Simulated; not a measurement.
# 128-atom supercell of zincblende AlP

What do PBEsol and r²SCAN give for the perfect crystal in this cell, and at what cost?

All numbers are computed with an electronic-structure code (PAW, plane waves).

1 further run of the same task is left out (it didn't finish).

## Step 1: The starting cell

128 atoms (64 Al, 64 P); a = 15.471 Å, b = 15.471 Å, c = 15.471 Å, α = 60.00°, β = 60.00°, γ = 60.00°.

Plan of the steps: (2) PBEsol single point at the Γ point alone, on 7 threads of Arm Neoverse-V2; (3) r²SCAN single point at the Γ point alone, on 7 threads of Arm Neoverse-V2.

## Step 2: PBEsol single point

Input file in.yaml:

```yaml
crystal:
  lattice:
    - [0.000000, 10.940000, 10.940000]
    - [10.940000, 0.000000, 10.940000]
    - [10.940000, 10.940000, 0.000000]
  atoms:
    - { symbol: Al, position: [0.000000, 0.000000, 0.000000] }
    - { symbol: Al, position: [0.500000, 0.000000, 0.000000] }
    - { symbol: Al, position: [0.000000, 0.500000, 0.000000] }
    - { symbol: Al, position: [0.000000, 0.000000, 0.500000] }
    - { symbol: Al, position: [0.250000, 0.250000, 0.250000] }
    - { symbol: Al, position: [0.500000, 0.500000, 0.000000] }
    - { symbol: Al, position: [0.500000, 0.000000, 0.500000] }
    - { symbol: Al, position: [0.750000, 0.250000, 0.250000] }
    - { symbol: Al, position: [0.000000, 0.500000, 0.500000] }
    - { symbol: Al, position: [0.250000, 0.750000, 0.250000] }
    - { symbol: Al, position: [0.250000, 0.250000, 0.750000] }
    - { symbol: Al, position: [0.500000, 0.500000, 0.500000] }
    - { symbol: Al, position: [0.750000, 0.750000, 0.250000] }
    - { symbol: Al, position: [0.750000, 0.250000, 0.750000] }
    - { symbol: Al, position: [0.250000, 0.750000, 0.750000] }
    - { symbol: Al, position: [0.750000, 0.750000, 0.750000] }
    - { symbol: Al, position: [0.000000, 0.000000, 0.250000] }
    - { symbol: Al, position: [0.250000, 0.250000, 0.000000] }
    - { symbol: Al, position: [0.500000, 0.000000, 0.250000] }
    - { symbol: Al, position: [0.750000, 0.250000, 0.000000] }
    - { symbol: Al, position: [0.000000, 0.500000, 0.250000] }
    - { symbol: Al, position: [0.250000, 0.750000, 0.000000] }
    - { symbol: Al, position: [0.000000, 0.000000, 0.750000] }
    - { symbol: Al, position: [0.250000, 0.250000, 0.500000] }
    - { symbol: Al, position: [0.500000, 0.500000, 0.250000] }
    - { symbol: Al, position: [0.750000, 0.750000, 0.000000] }
    - { symbol: Al, position: [0.500000, 0.000000, 0.750000] }
    - { symbol: Al, position: [0.750000, 0.250000, 0.500000] }
    - { symbol: Al, position: [0.000000, 0.500000, 0.750000] }
    - { symbol: Al, position: [0.250000, 0.750000, 0.500000] }
    - { symbol: Al, position: [0.500000, 0.500000, 0.750000] }
    - { symbol: Al, position: [0.750000, 0.750000, 0.500000] }
    - { symbol: Al, position: [0.000000, 0.250000, 0.000000] }
    - { symbol: Al, position: [0.250000, 0.000000, 0.250000] }
    - { symbol: Al, position: [0.500000, 0.250000, 0.000000] }
    - { symbol: Al, position: [0.750000, 0.000000, 0.250000] }
    - { symbol: Al, position: [0.000000, 0.750000, 0.000000] }
    - { symbol: Al, position: [0.000000, 0.250000, 0.500000] }
    - { symbol: Al, position: [0.250000, 0.500000, 0.250000] }
    - { symbol: Al, position: [0.500000, 0.750000, 0.000000] }
    - { symbol: Al, position: [0.250000, 0.000000, 0.750000] }
    - { symbol: Al, position: [0.500000, 0.250000, 0.500000] }
    - { symbol: Al, position: [0.750000, 0.500000, 0.250000] }
    - { symbol: Al, position: [0.750000, 0.000000, 0.750000] }
    - { symbol: Al, position: [0.000000, 0.750000, 0.500000] }
    - { symbol: Al, position: [0.250000, 0.500000, 0.750000] }
    - { symbol: Al, position: [0.500000, 0.750000, 0.500000] }
    - { symbol: Al, position: [0.750000, 0.500000, 0.750000] }
    - { symbol: Al, position: [0.250000, 0.000000, 0.000000] }
    - { symbol: Al, position: [0.750000, 0.000000, 0.000000] }
    - { symbol: Al, position: [0.000000, 0.250000, 0.250000] }
    - { symbol: Al, position: [0.250000, 0.500000, 0.000000] }
    - { symbol: Al, position: [0.250000, 0.000000, 0.500000] }
    - { symbol: Al, position: [0.500000, 0.250000, 0.250000] }
    - { symbol: Al, position: [0.750000, 0.500000, 0.000000] }
    - { symbol: Al, position: [0.750000, 0.000000, 0.500000] }
    - { symbol: Al, position: [0.000000, 0.750000, 0.250000] }
    - { symbol: Al, position: [0.000000, 0.250000, 0.750000] }
    - { symbol: Al, position: [0.250000, 0.500000, 0.500000] }
    - { symbol: Al, position: [0.500000, 0.750000, 0.250000] }
    - { symbol: Al, position: [0.500000, 0.250000, 0.750000] }
    - { symbol: Al, position: [0.750000, 0.500000, 0.500000] }
    - { symbol: Al, position: [0.000000, 0.750000, 0.750000] }
    - { symbol: Al, position: [0.500000, 0.750000, 0.750000] }
    - { symbol: P, position: [0.062500, 0.062500, 0.062500] }
    - { symbol: P, position: [0.562500, 0.062500, 0.062500] }
    - { symbol: P, position: [0.062500, 0.562500, 0.062500] }
    - { symbol: P, position: [0.062500, 0.062500, 0.562500] }
    - { symbol: P, position: [0.312500, 0.312500, 0.312500] }
    - { symbol: P, position: [0.562500, 0.562500, 0.062500] }
    - { symbol: P, position: [0.562500, 0.062500, 0.562500] }
    - { symbol: P, position: [0.812500, 0.312500, 0.312500] }
    - { symbol: P, position: [0.062500, 0.562500, 0.562500] }
    - { symbol: P, position: [0.312500, 0.812500, 0.312500] }
    - { symbol: P, position: [0.312500, 0.312500, 0.812500] }
    - { symbol: P, position: [0.562500, 0.562500, 0.562500] }
    - { symbol: P, position: [0.812500, 0.812500, 0.312500] }
    - { symbol: P, position: [0.812500, 0.312500, 0.812500] }
    - { symbol: P, position: [0.312500, 0.812500, 0.812500] }
    - { symbol: P, position: [0.812500, 0.812500, 0.812500] }
    - { symbol: P, position: [0.062500, 0.062500, 0.312500] }
    - { symbol: P, position: [0.312500, 0.312500, 0.062500] }
    - { symbol: P, position: [0.562500, 0.062500, 0.312500] }
    - { symbol: P, position: [0.812500, 0.312500, 0.062500] }
    - { symbol: P, position: [0.062500, 0.562500, 0.312500] }
    - { symbol: P, position: [0.312500, 0.812500, 0.062500] }
    - { symbol: P, position: [0.062500, 0.062500, 0.812500] }
    - { symbol: P, position: [0.312500, 0.312500, 0.562500] }
    - { symbol: P, position: [0.562500, 0.562500, 0.312500] }
    - { symbol: P, position: [0.812500, 0.812500, 0.062500] }
    - { symbol: P, position: [0.562500, 0.062500, 0.812500] }
    - { symbol: P, position: [0.812500, 0.312500, 0.562500] }
    - { symbol: P, position: [0.062500, 0.562500, 0.812500] }
    - { symbol: P, position: [0.312500, 0.812500, 0.562500] }
    - { symbol: P, position: [0.562500, 0.562500, 0.812500] }
    - { symbol: P, position: [0.812500, 0.812500, 0.562500] }
    - { symbol: P, position: [0.062500, 0.312500, 0.062500] }
    - { symbol: P, position: [0.312500, 0.062500, 0.312500] }
    - { symbol: P, position: [0.562500, 0.312500, 0.062500] }
    - { symbol: P, position: [0.812500, 0.062500, 0.312500] }
    - { symbol: P, position: [0.062500, 0.812500, 0.062500] }
    - { symbol: P, position: [0.062500, 0.312500, 0.562500] }
    - { symbol: P, position: [0.312500, 0.562500, 0.312500] }
    - { symbol: P, position: [0.562500, 0.812500, 0.062500] }
    - { symbol: P, position: [0.312500, 0.062500, 0.812500] }
    - { symbol: P, position: [0.562500, 0.312500, 0.562500] }
    - { symbol: P, position: [0.812500, 0.562500, 0.312500] }
    - { symbol: P, position: [0.812500, 0.062500, 0.812500] }
    - { symbol: P, position: [0.062500, 0.812500, 0.562500] }
    - { symbol: P, position: [0.312500, 0.562500, 0.812500] }
    - { symbol: P, position: [0.562500, 0.812500, 0.562500] }
    - { symbol: P, position: [0.812500, 0.562500, 0.812500] }
    - { symbol: P, position: [0.312500, 0.062500, 0.062500] }
    - { symbol: P, position: [0.812500, 0.062500, 0.062500] }
    - { symbol: P, position: [0.062500, 0.312500, 0.312500] }
    - { symbol: P, position: [0.312500, 0.562500, 0.062500] }
    - { symbol: P, position: [0.312500, 0.062500, 0.562500] }
    - { symbol: P, position: [0.562500, 0.312500, 0.312500] }
    - { symbol: P, position: [0.812500, 0.562500, 0.062500] }
    - { symbol: P, position: [0.812500, 0.062500, 0.562500] }
    - { symbol: P, position: [0.062500, 0.812500, 0.312500] }
    - { symbol: P, position: [0.062500, 0.312500, 0.812500] }
    - { symbol: P, position: [0.312500, 0.562500, 0.562500] }
    - { symbol: P, position: [0.562500, 0.812500, 0.312500] }
    - { symbol: P, position: [0.562500, 0.312500, 0.812500] }
    - { symbol: P, position: [0.812500, 0.562500, 0.562500] }
    - { symbol: P, position: [0.062500, 0.812500, 0.812500] }
    - { symbol: P, position: [0.562500, 0.812500, 0.812500] }
kpoints:
  mp_grid: { grid: [1, 1, 1] }
hamiltonian:
  xc: pbesol
scf:
  occupations: { method: fermi_dirac, width: 0.01 }
output:
  forces: true
  eigenvalues: true
  stress: true
  populations: true
  eigenstates: { kpoints: [[0, 0, 0]], e_range: [-6.0, 6.0], localisation: true }
```

Run with:

```sh
$ dft run in.yaml --threads 7 --pin off --max-ram 13300MiB --runs-dir r --events-out ev --progress --plain
```

## Step 3: r²SCAN on the same atoms

Changes to in.yaml since step 2:

```diff
@@ -137,3 +137,3 @@
 hamiltonian:
-  xc: pbesol
+  xc: r2scan
 scf:
@@ -143,3 +143,2 @@
   eigenvalues: true
-  stress: true
   populations: true
```

Q: Predict the outcome of this session. Wanted: for each run, top filled to lowest empty; energy; pressure.

As calculated:

| level | time | top filled to lowest empty (eV) | energy (eV/atom) | pressure (GPa) |
| --- | --- | --- | --- | --- |
| PBEsol | 56 s (7 CPU threads) | 1.42 | -632.8168 | 0.43 |
| r²SCAN | 93 s (7 CPU threads) | 1.90 | -650.4900 | - |

**In words.** Measured gap of Al64P64: 2.45 eV (300 K; a printed reference work, monograph). PBEsol gives 1.42 eV (-42.0 %). 3 values of this kind are on record (2.45 to 3.62 eV); this one was drawn at random among those near their median. Other levels miss it by -23 % (r²SCAN). The calculated gaps hold no lattice vibrations or excitons. With one k point the spacing samples only the states that fold onto it, so it can exceed the gap over the zone.

**Sources of the measured values.**

From a printed reference work, monograph, for a bulk crystal of Al64P64 at 300 K: band gap 2.45 eV.
